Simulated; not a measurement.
Runs of the program on GePd. Symmetry: Pm-3m, No. 221, cubic system. The conventional cell has a = 3.172 Å, b = 3.172 Å, c = 3.172 Å, α = 90.00°, β = 90.00°, γ = 90.00°. Ge (site symmetry m-3m) is surrounded by 8 Pd at 2.75 Å. Pd (site symmetry m-3m) has 8 Ge at 2.75 Å as nearest neighbours. The cell was built by a generator and needn't be a form met in nature.

```csv
task,level,cell,k mesh,cutoff (eV),points for each segment of the path,mesh quality,gap on the mesh (eV),pressure (GPa),relaxed volume (Å³/atom)
band structure,r2SCAN,as given,5 × 5 × 5,500,14,coarse,none,(a),-
band structure,revPBE,as given,5 × 5 × 5,420,14,coarse,none,0.8,-
band structure,HSE06,as given,5 × 5 × 5,420,4,coarse,none,(c),-
relaxation of cell and atoms,r2SCAN,relaxed,8 × 8 × 8,500,-,not flagged,none,0.0,15.53
relaxation of cell and atoms,r2SCAN+rVV10,relaxed,8 × 8 × 8,500,-,not flagged,none,0.0,(b)
single point,PBE0,as given,5 × 5 × 5,420,-,coarse,none,-5.7,-
relaxation of cell and atoms,r2SCAN+D4,relaxed,8 × 8 × 8,500,-,not flagged,none,0.0,15.38
single point,r2SCAN0,as given,5 × 5 × 5,500,-,coarse,none,-7.7,-
```

Alike in all rows: potentials or basis built-in PAW; no spin polarisation; smearing fermi-dirac 0.05 eV.

**Question.** Fill in the values left out.

**Answer.** (a) -5.0; (b) 15.34; (c) -5.5.

Caveats: some runs use coarse meshes; the PAW data sets come from PBE, with cores solved anew for the run's functional, which leaves a small shift of forces and pressure; the thresholds are loose for stress (some runs); the plane-wave basis is chosen anew once the cell has moved, so the energies of steps on either side of that aren't comparable (some runs); pairwise dispersion overbinds metals, which lowers pressure and volume (some runs).

A k mesh can miss the band edges, and the runs leave out spin-orbit coupling on Ge, Pd.

A gap of «none» marks a metal or a gap under the smearing width.

Runs at the PBE level aren't shown here.

Time and hardware: 8 timed runs behind this (inputs of 2 atoms) needed 1.6 s to 1.7 min of wall time each (median 11 s), on 2 threads of Arm Neoverse V1. Of these: revPBE band structure, 1.6 s; r2SCAN band structure, 2 s; r2SCAN cell relaxation, 8.5 s; PBE0 single point, 15 s; r2SCAN0 single point, 18 s; HSE06 band structure, 1.7 min. Launch command: `dft run input.yaml --threads 2 --pin off --max-ram 5632MiB --backend cpu --events-out ev --progress --plain --runs-dir out`. This isn't a like-for-like benchmark. The hosts were shared, so the times are rough. The program was a development build.
